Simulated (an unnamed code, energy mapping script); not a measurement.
# MnO in a distorted rock-salt structure: J from the energies of magnetic orders (trigonal shear strain -2 %), part 2 of 3

Wanted: the magnetic order of MnO in a distorted rock-salt structure, its couplings and an estimate of its ordering temperature, by r²SCAN+U (1.4 eV).

r²SCAN with U = 1.4 eV on Mn d, ortho-atomic projectors; plane waves, U on orthogonalised atomic orbitals unless named otherwise, collinear spin, no spin–orbit coupling.

So far. Step 4 (Compensated +− start in cell A (4 atoms)): The run ends antiferromagnetic, 29.55 meV a magnetic atom below the parallel order of its cell. Step 5 (Parallel start in cell B (4 atoms)): The run ends ferromagnetic. For each magnetic atom its energy differs from the parallel run of the first cell by 0.00 meV, an error that one common reference would have brought in.

### 6. Order 4: compensated +−, cell B of 4 atoms

This order reverses 2 of the 6 neighbours at 3.15 Å, 4 of the 6 neighbours at 3.28 Å and 6 of the 6 neighbours at 4.55 Å, counted for an average magnetic atom.

Contents of input.yaml:

```yaml
crystal:
  lattice:
    - [0.0909599073, -2.2285177283, -2.2285177283]
    - [-2.2285177283, 0.0909599073, -2.2285177283]
    - [2.3194776356, 2.3194776356, -4.6389552711]
  atoms:
    - { symbol: Mn, position: [0.5, 0.5, 0.5], spin: 4.5 }
    - { symbol: Mn, position: [0.0, 0.0, 0.0], spin: -4.5 }
    - { symbol: O, position: [0.75, 0.75, 0.75] }
    - { symbol: O, position: [0.25, 0.25, 0.25] }
magnetization:
  spin_polarized: true
kpoints:
  mp_grid: { grid: [13, 13, 13] }
hamiltonian:
  xc: r2scan
  hubbard:
    sites:
      - { species: Mn, l: d, u_eff: 1.4 }
      - { site: 0, l: d, u_eff: 1.4, starting_ns: [{ spin: up, occupation_matrix: mn1_major }, { spin: down, occupation_matrix: mn1_minor }] }
      - { site: 1, l: d, u_eff: 1.4, starting_ns: [{ spin: up, occupation_matrix: mn1_minor }, { spin: down, occupation_matrix: mn1_major }] }
    projectors: ortho-atomic
    occupation_matrices:
      mn1_major:
        matrix:
          - [0.995, 0.0, 0.0, 0.0, 0.0]
          - [0.0, 0.999, 0.0, 0.0, 0.0]
          - [0.0, 0.0, 0.999, 0.0, 0.0]
          - [0.0, 0.0, 0.0, 0.995, 0.0]
          - [0.0, 0.0, 0.0, 0.0, 0.999]
      mn1_minor:
        matrix:
          - [0.094, 0.001, 0.001, 0.0, 0.001]
          - [0.001, 0.032, 0.0, 0.001, 0.0]
          - [0.001, 0.0, 0.032, -0.001, 0.0]
          - [0.0, 0.001, -0.001, 0.094, 0.0]
          - [0.001, 0.0, 0.0, 0.0, 0.032]
scf:
  occupations: { method: fermi_dirac, width: 0.03 }
output:
  eigenvalues: true
```

The run is started by

```console
$ dft run input.yaml --threads 4 --pin off --max-ram 8192MiB --backend cpu --events-out ev --progress --plain --runs-dir out
```

Numbers of over 12 decimals in the logs are rounded to 6 here.

The log of the run:

```text
[...]
Crystal: 4 atoms, lattice volume = 46.979 Å³
Basis set: ecut = 500 eV, 1185 PW (Γ), exchange–correlation on 96×96×180 points (64 copies of the dense FFT grid, shifted against one another)
Bands: 31, of which v1, the nominal top of the filled ones, is band 21 counted from 1 (20 counted from 0)
Symmetry: 4 space group operations
[...]
k-points: 595 of 2197
[...]
k-point 1 ↑: bands = [... 17 lower, 8.6657, 8.9382, 10.0935, 10.1235, 12.4785, 14.9949, 15.0234, 15.3084, ... 6 higher]
  k-point 2 ↑: bands = [... 17 lower, 8.6574, 8.8225, 10.1938, 10.2248, 12.7670, 14.9383, 15.0175, 15.2886, ... 6 higher]
  k-point 594 ↓: bands = [... 17 lower, 8.6271, 9.0681, 10.2301, 10.3325, 14.2696, 15.7613, 15.9924, 16.1529, ... 6 higher]
Occupation matrices written to <dir>
[key lines of the parts left out:]
SCF converged after 13 iterations
Magnetization: 0.0000 μB (21.0000 up, 21.0000 down)
Free energy (F): -8946.777305 eV
Fermi energy:    11.514033 eV
```

Wall time 72 s (4 threads of Arm Neoverse V1, shared host); peak memory 2 GiB; 4.6 min of CPU time.

The run ends antiferromagnetic, 49.45 meV a magnetic atom below the parallel order of its cell.

### 7. Run 5 (parallel; cell C, 6 atoms)

The parallel order again, as the reference for this cell.

Contents of input.yaml:

```yaml
crystal:
  lattice:
    - [0.0909599073, -2.2285177283, -2.2285177283]
    - [-4.5479953638, 0.0909599073, 0.0909599073]
    - [2.2285177283, 4.5479953638, -2.4104375428]
  atoms:
    - { symbol: Mn, position: [0.666666667, 0.666666667, 0.333333333], spin: 4.5 }
    - { symbol: Mn, position: [0.333333333, 0.333333333, 0.666666667], spin: 4.5 }
    - { symbol: Mn, position: [0.0, 0.0, 0.0], spin: 4.5 }
    - { symbol: O, position: [0.666666667, 0.166666667, 0.333333333] }
    - { symbol: O, position: [0.333333333, 0.833333333, 0.666666667] }
    - { symbol: O, position: [0.0, 0.5, 0.0] }
magnetization:
  spin_polarized: true
kpoints:
  mp_grid: { grid: [12, 12, 12] }
hamiltonian:
  xc: r2scan
  hubbard:
    sites:
      - { species: Mn, l: d, u_eff: 1.4 }
      - { site: 0, l: d, u_eff: 1.4, starting_ns: [{ spin: up, occupation_matrix: mn1_major }, { spin: down, occupation_matrix: mn1_minor }] }
      - { site: 1, l: d, u_eff: 1.4, starting_ns: [{ spin: up, occupation_matrix: mn1_major }, { spin: down, occupation_matrix: mn1_minor }] }
      - { site: 2, l: d, u_eff: 1.4, starting_ns: [{ spin: up, occupation_matrix: mn1_major }, { spin: down, occupation_matrix: mn1_minor }] }
    projectors: ortho-atomic
    occupation_matrices:
      mn1_major:
        matrix:
          - [0.995, 0.0, 0.0, 0.0, 0.0]
          - [0.0, 0.999, 0.0, 0.0, 0.0]
          - [0.0, 0.0, 0.999, 0.0, 0.0]
          - [0.0, 0.0, 0.0, 0.995, 0.0]
          - [0.0, 0.0, 0.0, 0.0, 0.999]
      mn1_minor:
        matrix:
          - [0.094, 0.001, 0.001, 0.0, 0.001]
          - [0.001, 0.032, 0.0, 0.001, 0.0]
          - [0.001, 0.0, 0.032, -0.001, 0.0]
          - [0.0, 0.001, -0.001, 0.094, 0.0]
          - [0.001, 0.0, 0.0, 0.0, 0.032]
scf:
  occupations: { method: fermi_dirac, width: 0.03 }
output:
  eigenvalues: true
```

The log of the run:

```text
[...]
Crystal: 6 atoms, lattice volume = 70.468 Å³
Basis set: ecut = 500 eV, 1801 PW (Γ), exchange–correlation on 96×144×180 points (64 copies of the dense FFT grid, shifted against one another)
Bands: 46, of which v1, the nominal top of the filled ones, is band 32 counted from 1 (31 counted from 0)
Symmetry: 6 space group operations
k-points: 868 of 1728
[...]
k-point 0 ↑: bands = [... 28 lower, 8.4334, 8.4334, 8.4767, 8.4767, 8.7951, 9.0735, 9.0735, 9.2760, ... 10 higher]
  k-point 1 ↑: bands = [... 28 lower, 8.3848, 8.4860, 8.5583, 8.5858, 8.9766, 8.9939, 9.1590, 9.2378, ... 10 higher]
  k-point 2 ↑: bands = [... 28 lower, 8.3849, 8.5320, 8.6635, 8.7190, 8.8779, 9.1673, 9.2247, 9.2695, ... 10 higher]
  k-point 867 ↓: bands = [... 28 lower, 15.6712, 15.9149, 15.9149, 15.9816, 15.9816, 16.1860, 16.1860, 16.6855, ... 10 higher]
Occupation matrices written to <dir>
[key lines of the parts left out:]
SCF converged after 16 iterations
Magnetization: 15.0000 μB (39.0000 up, 24.0000 down)
Free energy (F): -13420.017645 eV
Fermi energy:    11.628912 eV
```

The job ended after 4.9 min (4 threads; peak memory 5.1 GiB).

The run ends ferromagnetic. For each magnetic atom its energy differs from the parallel run of the first cell by 0.00 meV, an error that one common reference would have brought in.

### 8. Uncompensated ++− start in cell C (6 atoms)

This order reverses 2.67 of the 6 neighbours at 3.15 Å, 4 of the 6 neighbours at 3.28 Å and 2.67 of the 6 neighbours at 4.55 Å, counted for an average magnetic atom.

input.yaml, as its differences from that of step 7:

```diff
@@ -8,3 +8,3 @@
     - { symbol: Mn, position: [0.333333333, 0.333333333, 0.666666667], spin: 4.5 }
-    - { symbol: Mn, position: [0.0, 0.0, 0.0], spin: 4.5 }
+    - { symbol: Mn, position: [0.0, 0.0, 0.0], spin: -4.5 }
     - { symbol: O, position: [0.666666667, 0.166666667, 0.333333333] }
@@ -23,3 +23,3 @@
       - { site: 1, l: d, u_eff: 1.4, starting_ns: [{ spin: up, occupation_matrix: mn1_major }, { spin: down, occupation_matrix: mn1_minor }] }
-      - { site: 2, l: d, u_eff: 1.4, starting_ns: [{ spin: up, occupation_matrix: mn1_major }, { spin: down, occupation_matrix: mn1_minor }] }
+      - { site: 2, l: d, u_eff: 1.4, starting_ns: [{ spin: up, occupation_matrix: mn1_minor }, { spin: down, occupation_matrix: mn1_major }] }
     projectors: ortho-atomic
```

The log of the run:

```text
[...]
Crystal: 6 atoms, lattice volume = 70.468 Å³
Basis set: ecut = 500 eV, 1801 PW (Γ), exchange–correlation on 96×144×180 points (64 copies of the dense FFT grid, shifted against one another)
Bands: 46, of which v1, the nominal top of the filled ones, is band 32 counted from 1 (31 counted from 0)
Symmetry: 2 space group operations
k-points: 868 of 1728
[...]
k-point 1 ↑: bands = [... 28 lower, 8.7462, 8.8363, 9.1217, 9.2751, 9.4483, 10.8172, 12.2352, 14.5382, ... 10 higher]
  k-point 2 ↑: bands = [... 28 lower, 8.8421, 8.8646, 9.1375, 9.2234, 9.6659, 10.7916, 12.6396, 14.5497, ... 10 higher]
  k-point 867 ↓: bands = [... 28 lower, 10.9853, 14.9776, 15.0166, 15.4405, 15.6049, 15.8935, 15.9225, 16.1493, ... 10 higher]
Occupation matrices written to <dir>
[key lines of the parts left out:]
SCF converged after 16 iterations
Magnetization: 5.0000 μB (34.0000 up, 29.0000 down)
Free energy (F): -13420.132382 eV
Fermi energy:    11.728646 eV
```

Wall time 4.6 min (4 threads); peak memory 5.2 GiB.

The run ends ferrimagnetic, 38.26 meV a magnetic atom below the parallel order of its cell.

### 9. Run 7 (parallel; cell D, 6 atoms)

The parallel order again, as the reference for this cell.

This run holds the same structure in another cell (b 4.550 → 3.280 Å, c 5.609 → 7.108 Å, α 112.9 → 103.3°, β 104.9 → 99.6°, γ 93.3 → 90.0°).

Contents of input.yaml:

```yaml
crystal:
  lattice:
    - [-0.0909599073, 2.2285177283, 2.2285177283]
    - [0.0, 2.3194776356, -2.3194776356]
    - [-6.7765130921, -2.137557821, 0.1819198146]
  atoms:
    - { symbol: Mn, position: [0.0, 0.0, 0.0], spin: 4.5 }
    - { symbol: Mn, position: [0.333333333, 0.333333333, 0.666666667], spin: 4.5 }
    - { symbol: Mn, position: [0.666666667, 0.666666667, 0.333333333], spin: 4.5 }
    - { symbol: O, position: [0.833333333, 0.833333333, 0.666666667] }
    - { symbol: O, position: [0.166666667, 0.166666667, 0.333333333] }
    - { symbol: O, position: [0.5, 0.5, 0.0] }
magnetization:
  spin_polarized: true
kpoints:
  mp_grid: { grid: [12, 12, 12] }
hamiltonian:
  xc: r2scan
  hubbard:
    sites:
      - { species: Mn, l: d, u_eff: 1.4 }
      - { site: 0, l: d, u_eff: 1.4, starting_ns: [{ spin: up, occupation_matrix: mn1_major }, { spin: down, occupation_matrix: mn1_minor }] }
      - { site: 1, l: d, u_eff: 1.4, starting_ns: [{ spin: up, occupation_matrix: mn1_major }, { spin: down, occupation_matrix: mn1_minor }] }
      - { site: 2, l: d, u_eff: 1.4, starting_ns: [{ spin: up, occupation_matrix: mn1_major }, { spin: down, occupation_matrix: mn1_minor }] }
    projectors: ortho-atomic
    occupation_matrices:
      mn1_major:
        matrix:
          - [0.995, 0.0, 0.0, 0.0, 0.0]
          - [0.0, 0.999, 0.0, 0.0, 0.0]
          - [0.0, 0.0, 0.999, 0.0, 0.0]
          - [0.0, 0.0, 0.0, 0.995, 0.0]
          - [0.0, 0.0, 0.0, 0.0, 0.999]
      mn1_minor:
        matrix:
          - [0.094, 0.001, 0.001, 0.0, 0.001]
          - [0.001, 0.032, 0.0, 0.001, 0.0]
          - [0.001, 0.0, 0.032, -0.001, 0.0]
          - [0.0, 0.001, -0.001, 0.094, 0.0]
          - [0.001, 0.0, 0.0, 0.0, 0.032]
scf:
  occupations: { method: fermi_dirac, width: 0.03 }
output:
  eigenvalues: true
```

The log of the run:

```text
[...]
Crystal: 6 atoms, lattice volume = 70.468 Å³
Basis set: ecut = 500 eV, 1779 PW (Γ), exchange–correlation on 96×96×216 points (64 copies of the dense FFT grid, shifted against one another)
Bands: 46, of which v1, the nominal top of the filled ones, is band 32 counted from 1 (31 counted from 0)
Symmetry: 6 space group operations
k-points: 868 of 1728
[...]
k-point 0 ↑: bands = [... 28 lower, 8.3861, 8.3861, 8.4767, 8.4767, 8.7951, 8.9802, 8.9802, 9.0435, ... 10 higher]
  k-point 1 ↑: bands = [... 28 lower, 8.3583, 8.4109, 8.5032, 8.6160, 8.8515, 8.9175, 8.9661, 9.0281, ... 10 higher]
  k-point 2 ↑: bands = [... 28 lower, 8.3288, 8.4320, 8.5720, 8.7401, 8.8466, 8.8773, 9.0032, 9.0563, ... 10 higher]
  k-point 867 ↓: bands = [... 28 lower, 15.6929, 15.7313, 15.7358, 15.7893, 15.7893, 16.2041, 16.2099, 16.2099, ... 10 higher]
Occupation matrices written to <dir>
[key lines of the parts left out:]
SCF converged after 16 iterations
Magnetization: 15.0000 μB (39.0000 up, 24.0000 down)
Free energy (F): -13420.017651 eV
Fermi energy:    11.628617 eV
```

Elapsed: 4.9 min, on 4 threads; peak memory 5 GiB; 19 min of CPU time.

The run ends ferromagnetic. For each magnetic atom its energy differs from the parallel run of the first cell by 0.00 meV, an error that one common reference would have brought in.

### 10. Uncompensated ++− start in cell D (6 atoms)

This order reverses 2.67 of the 6 neighbours at 3.15 Å, 2.67 of the 6 neighbours at 3.28 Å and 1.33 of the 6 neighbours at 4.55 Å, counted for an average magnetic atom.

input.yaml, as its differences from that of step 9:

```diff
@@ -8,3 +8,3 @@
     - { symbol: Mn, position: [0.333333333, 0.333333333, 0.666666667], spin: 4.5 }
-    - { symbol: Mn, position: [0.666666667, 0.666666667, 0.333333333], spin: 4.5 }
+    - { symbol: Mn, position: [0.666666667, 0.666666667, 0.333333333], spin: -4.5 }
     - { symbol: O, position: [0.833333333, 0.833333333, 0.666666667] }
@@ -23,3 +23,3 @@
       - { site: 1, l: d, u_eff: 1.4, starting_ns: [{ spin: up, occupation_matrix: mn1_major }, { spin: down, occupation_matrix: mn1_minor }] }
-      - { site: 2, l: d, u_eff: 1.4, starting_ns: [{ spin: up, occupation_matrix: mn1_major }, { spin: down, occupation_matrix: mn1_minor }] }
+      - { site: 2, l: d, u_eff: 1.4, starting_ns: [{ spin: up, occupation_matrix: mn1_minor }, { spin: down, occupation_matrix: mn1_major }] }
     projectors: ortho-atomic
```

The log of the run:

```text
[...]
Crystal: 6 atoms, lattice volume = 70.468 Å³
Basis set: ecut = 500 eV, 1779 PW (Γ), exchange–correlation on 96×96×216 points (64 copies of the dense FFT grid, shifted against one another)
Bands: 46, of which v1, the nominal top of the filled ones, is band 32 counted from 1 (31 counted from 0)
Symmetry: 2 space group operations
k-points: 868 of 1728
[...]
k-point 1 ↑: bands = [... 28 lower, 8.6376, 8.7824, 8.9834, 9.0606, 9.1546, 9.3881, 12.1385, 13.6912, ... 10 higher]
  k-point 2 ↑: bands = [... 28 lower, 8.6964, 8.8570, 9.0607, 9.0834, 9.1681, 9.3917, 12.3816, 13.6911, ... 10 higher]
  k-point 867 ↓: bands = [... 28 lower, 9.6247, 13.9343, 14.0572, 15.4251, 15.6313, 15.6822, 15.7546, 15.8842, ... 10 higher]
Occupation matrices written to <dir>
[key lines of the parts left out:]
SCF converged after 16 iterations
Magnetization: 5.0000 μB (34.0000 up, 29.0000 down)
Free energy (F): -13420.102266 eV
Fermi energy:    11.814365 eV
```

The job ended after 5 min (4 threads; peak memory 5.2 GiB; 19 min of CPU time).

The run ends ferrimagnetic, 28.22 meV a magnetic atom below the parallel order of its cell.

### 11. Order 9: parallel, cell E of 6 atoms

The parallel order again, as the reference for this cell.

This run holds the same structure in another cell (b 3.280 → 3.153 Å, c 7.108 → 7.984 Å, α 103.3 → 91.9°, β 99.6 → 88.1°, γ 90.0 → 117.3°).

Contents of input.yaml:

```yaml
crystal:
  lattice:
    - [-0.0909599073, 2.2285177283, 2.2285177283]
    - [-2.2285177283, 0.0909599073, -2.2285177283]
    - [-4.5479953638, -4.5479953638, 4.7299151784]
  atoms:
    - { symbol: Mn, position: [0.0, 0.0, 0.0], spin: 4.5 }
    - { symbol: Mn, position: [0.333333333, 0.666666667, 0.666666667], spin: 4.5 }
    - { symbol: Mn, position: [0.666666667, 0.333333333, 0.333333333], spin: 4.5 }
    - { symbol: O, position: [0.666666667, 0.333333333, 0.833333333] }
    - { symbol: O, position: [0.0, 0.0, 0.5] }
    - { symbol: O, position: [0.333333333, 0.666666667, 0.166666667] }
magnetization:
  spin_polarized: true
kpoints:
  mp_grid: { grid: [13, 13, 5] }
hamiltonian:
  xc: r2scan
  hubbard:
    sites:
      - { species: Mn, l: d, u_eff: 1.4 }
      - { site: 0, l: d, u_eff: 1.4, starting_ns: [{ spin: up, occupation_matrix: mn1_major }, { spin: down, occupation_matrix: mn1_minor }] }
      - { site: 1, l: d, u_eff: 1.4, starting_ns: [{ spin: up, occupation_matrix: mn1_major }, { spin: down, occupation_matrix: mn1_minor }] }
      - { site: 2, l: d, u_eff: 1.4, starting_ns: [{ spin: up, occupation_matrix: mn1_major }, { spin: down, occupation_matrix: mn1_minor }] }
    projectors: ortho-atomic
    occupation_matrices:
      mn1_major:
        matrix:
          - [0.995, 0.0, 0.0, 0.0, 0.0]
          - [0.0, 0.999, 0.0, 0.0, 0.0]
          - [0.0, 0.0, 0.999, 0.0, 0.0]
          - [0.0, 0.0, 0.0, 0.995, 0.0]
          - [0.0, 0.0, 0.0, 0.0, 0.999]
      mn1_minor:
        matrix:
          - [0.094, 0.001, 0.001, 0.0, 0.001]
          - [0.001, 0.032, 0.0, 0.001, 0.0]
          - [0.001, 0.0, 0.032, -0.001, 0.0]
          - [0.0, 0.001, -0.001, 0.094, 0.0]
          - [0.001, 0.0, 0.0, 0.0, 0.032]
scf:
  occupations: { method: fermi_dirac, width: 0.03 }
output:
  eigenvalues: true
```

The log of the run:

```text
[...]
Crystal: 6 atoms, lattice volume = 70.468 Å³
Basis set: ecut = 500 eV, 1771 PW (Γ), exchange–correlation on 96×96×240 points (64 copies of the dense FFT grid, shifted against one another)
Bands: 46, of which v1, the nominal top of the filled ones, is band 32 counted from 1 (31 counted from 0)
Symmetry: 12 space group operations
[...]
k-points: 231 of 845
[...]
k-point 1 ↑: bands = [... 28 lower, 8.2746, 8.3593, 8.4195, 8.6215, 8.9144, 8.9906, 9.0977, 10.5746, ... 10 higher]
  k-point 2 ↑: bands = [... 28 lower, 8.3288, 8.3902, 8.4104, 8.4697, 9.1009, 9.4971, 9.6067, 10.0630, ... 10 higher]
  k-point 230 ↓: bands = [... 28 lower, 15.7394, 15.8138, 15.8203, 15.9256, 16.0429, 16.1933, 16.2405, 16.2973, ... 10 higher]
Occupation matrices written to <dir>
[key lines of the parts left out:]
SCF converged after 14 iterations
Magnetization: 15.0000 μB (39.0000 up, 24.0000 down)
Free energy (F): -13420.017657 eV
Fermi energy:    11.614376 eV
```

Elapsed: 65 s, on 4 threads; peak memory 1.7 GiB; 4.2 min of CPU time.

The run ends ferromagnetic. For each magnetic atom its energy differs from the parallel run of the first cell by 0.00 meV, an error that one common reference would have brought in.

(Continued in part 3 of 3.)

[Logs and program files are shortened in this print: banners, set-up blocks, solver, clock and traceback lines can be left out without a mark of their own.]

[Logs are printed without paths, hosts, clocks, repeated set-up lines and the standing remarks that a program may print on its own settings, such as how far it seeks lower states.]

[Hosts, paths, dates, database ids (printed as entryN), source tags and the programs' standing remarks are cut or masked in the printed files.]

[Where a cell is said to come from a database of computed structures, the database is the Materials Project.]
